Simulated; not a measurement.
## CoSi4Ru3: computed properties

Level of theory: DFT PBE, scalar-relativistic, plane waves, PAW.

Settings: cutoff 420 eV, Γ-centred mesh 8×8×12 on the computed 8-atom cell, Gaussian smearing of 0.10 eV; collinear spin from starting moments 0.7 0.0 0.0 0.0 0.0 0.0 0.0 0.0 μB.

The structure is relaxed at this level of theory with its symmetry kept, and needn't be the ground state of this composition.

Space group P4/mmm (No. 123), tetragonal, a = 5.795 Å, c = 2.924 Å. Around Co lie 8 Si at 2.48 Å, 4 Ru at 2.90 Å and 2 Co at 2.92 Å; Si is surrounded by 2 Co at 2.48 Å, 6 Ru at 2.52–2.55 Å and 6 Si at 2.84–2.96 Å; around Ru on a site of symmetry 4/mmm lie 8 Si at 2.55 Å and 6 Ru at 2.90–2.92 Å; Ru on a site of symmetry mmm is surrounded by 8 Si at 2.52 Å, 2 Co at 2.90 Å and 4 Ru at 2.90–2.92 Å.

| Item | Value |
| --- | --- |
| Volume per atom | 82.8 bohr³ |
| Formation energy from the elements' standard states (uncorrected) | -0.533 eV/atom |
| Kohn–Sham band gap | none (metal) |
| Density of states at the Fermi level | 2.7 states/eV per cell |
| Orbital (Löwdin) character within 0.5 eV of the Fermi level | Ru 4d 34 %, Co 3d 30 %, Si 3p 20 %, Si 3s 9 %, unprojected 4 % |
| Bader charge by site (e) | Co (1 in the cell) -0.26, Si (4 in the cell) 0.60, Ru (1 in the cell) -0.63, Ru (2 in the cell) -0.76 |
| Total moment | 0.70 μB per cell |
| Moment by site (μB) | Co1 0.61, Ru7 0.06, Ru8 0.06 |

Only this magnetic start was tried.

The cell was found from a structure generator's guess, not taken from experiment. Löwdin shares on free-atom orbitals overweight diffuse shells.

Cost: of two of the runs behind this (inputs of 8 atoms), the shorter took 4 min of wall time and the longer 5.7 min, on one thread of AMD EPYC 7R43 (Zen 3). Of these: PBE cell relaxation, 5.7 min. Launch command: `dft run input.yaml --threads 1 --pin off --max-ram 2560MiB --backend cpu --events-out ev --progress --plain --runs-dir out`. The hosts were shared with other jobs. The program was a development build.
